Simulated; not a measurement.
All numbers below come from DFT PBE, scalar-relativistic, plane waves, PAW. Settings: cutoff 420 eV, Γ-centred meshes spaced at most about 0.3 Å⁻¹, and about 0.25 Å⁻¹ or finer for metals (2π included), Gaussian smearing. No spin polarisation.

These are static total energies at zero pressure.

Two forms of Ba2Be were relaxed alike.

A.

```xyz
3
Lattice="0.0000 3.9832 3.9832 3.9832 0.0000 3.9832 3.9832 3.9832 0.0000" Properties=species:S:1:pos:R:3 pbc="T T T"
Ba    1.9916    1.9916    1.9916
Ba    5.9747    5.9747    5.9747
Be    3.9832    3.9832    3.9832
```

B.

```xyz
6
Lattice="6.9662 0.0000 0.0000 0.0000 6.9662 0.0000 0.0000 0.0000 6.9662" Properties=species:S:1:pos:R:3 pbc="T T T"
Ba    1.7416    1.7416    5.2247
Ba    5.2247    1.7416    1.7416
Ba    1.7416    5.2247    1.7416
Ba    5.2247    5.2247    5.2247
Be    3.4831    3.4831    3.4831
Be    0.0000    0.0000    0.0000
```

Problem. Which is lower in energy, and by how much?

Solution. A is lower, by 0.31 eV/atom. A has the fluorite type, space group Fm-3m (No. 225), 42.1 Å³/atom and no gap on its mesh; B has the cuprite type, space group Pn-3m (No. 224), 56.3 Å³/atom and no gap. Counting all near atoms (those within 1.25 times the shortest distance at each site; a plus sign parts nearer from farther groups), A has Ba 4+6, Be 8 and B has Ba 2, Be 4. The denser one is the lower, and pressure would at first widen the difference. Even the lower one lies +0.47 eV/atom against the reference forms of the elements (uncorrected), so neither is stable at this level. In A, around Ba lie 4 Be at 3.45 Å and 6 Ba at 3.98 Å; Be has 8 Ba at 3.45 Å. In B, Ba is surrounded by 2 Be at 3.02 Å; Be is surrounded by 4 Ba at 3.02 Å. Both come from invented guesses. Shaken at random and relaxed again, A came back. The lowest form computed isn't among them: it has space group I4/mcm (No. 140), 40.3 Å³/atom and lies 46 meV/atom below the best shown.

Cells without such a test can be saddle points. Some types were kept out of the candidates beforehand, so the set may lack a known form.
